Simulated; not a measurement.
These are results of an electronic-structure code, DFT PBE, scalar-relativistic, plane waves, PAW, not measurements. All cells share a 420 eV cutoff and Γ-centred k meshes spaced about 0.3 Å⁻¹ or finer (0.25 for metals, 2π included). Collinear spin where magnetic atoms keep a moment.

Temperature and zero-point effects are left out.

Compare these two cells of Mn₃AlN₄, each relaxed at this level.

A. (ferromagnetic moments up to 2.8 μB)

```
CELL_PARAMETERS angstrom
4.12625 0.00000 0.00000
0.00000 4.12625 0.00000
0.00000 0.00000 4.12625
ATOMIC_POSITIONS crystal
Mn 0.00000 0.50000 0.50000
Mn 0.50000 0.00000 0.50000
Mn 0.50000 0.50000 0.00000
Al 0.00000 0.00000 0.00000
N 0.50000 0.00000 0.00000
N 0.50000 0.50000 0.50000
N 0.00000 0.00000 0.50000
N 0.00000 0.50000 0.00000
```

B. (ferromagnetic moments up to 2.6 μB)

```
CELL_PARAMETERS angstrom
2.89734 0.00000 0.00000
0.00000 2.89734 0.00000
0.00000 0.00000 8.22097
ATOMIC_POSITIONS crystal
Mn 0.50000 0.50000 0.74189
Mn 0.00000 0.00000 0.50000
Mn 0.50000 0.50000 0.25811
Al 0.00000 0.00000 0.00000
N 0.00000 0.00000 0.24687
N 0.50000 0.50000 0.00000
N 0.00000 0.00000 0.75313
N 0.50000 0.50000 0.50000
```

Question: Which placement of the atoms is lower in energy, and by how much?

Answer: B is lower, by 14 meV/atom. The two share one framework of sites and differ in which element sits where. A has Mn and Al ordered on rock salt sites, space group Pm-3m (No. 221), 8.8 Å³/atom and no gap on its mesh; B has Mn and Al ordered on rock salt sites, space group P4/mmm (No. 123), 8.6 Å³/atom and no gap. Counting N atoms around Al and Mn (those within 1.25 times the shortest such distance or 1.15 times the sum of covalent radii), A and B both have Mn 6, Al 6. Both come from trial cells of a structure search, whose lowest cell (I-42m, 10.5 Å³/atom) lies 19 meV/atom below the lower of the two.

The k mesh leaves some 4 meV/atom of noise in the energy of each metallic cell. Another magnetic order may lie lower. Cells relaxed within their symmetry can be saddle points.

Time and hardware: 3 of the runs behind this (PBE cell relaxation; inputs of 8 atoms) needed 80 s to 8.9 min of wall time each, on one thread of Arm Neoverse V2. Launch command: `dft run input.yaml --threads 1 --pin off --max-ram 2560MiB --backend cpu --events-out ev --progress --plain --runs-dir out`. The hosts were shared, so the times are rough. The program was a development build.
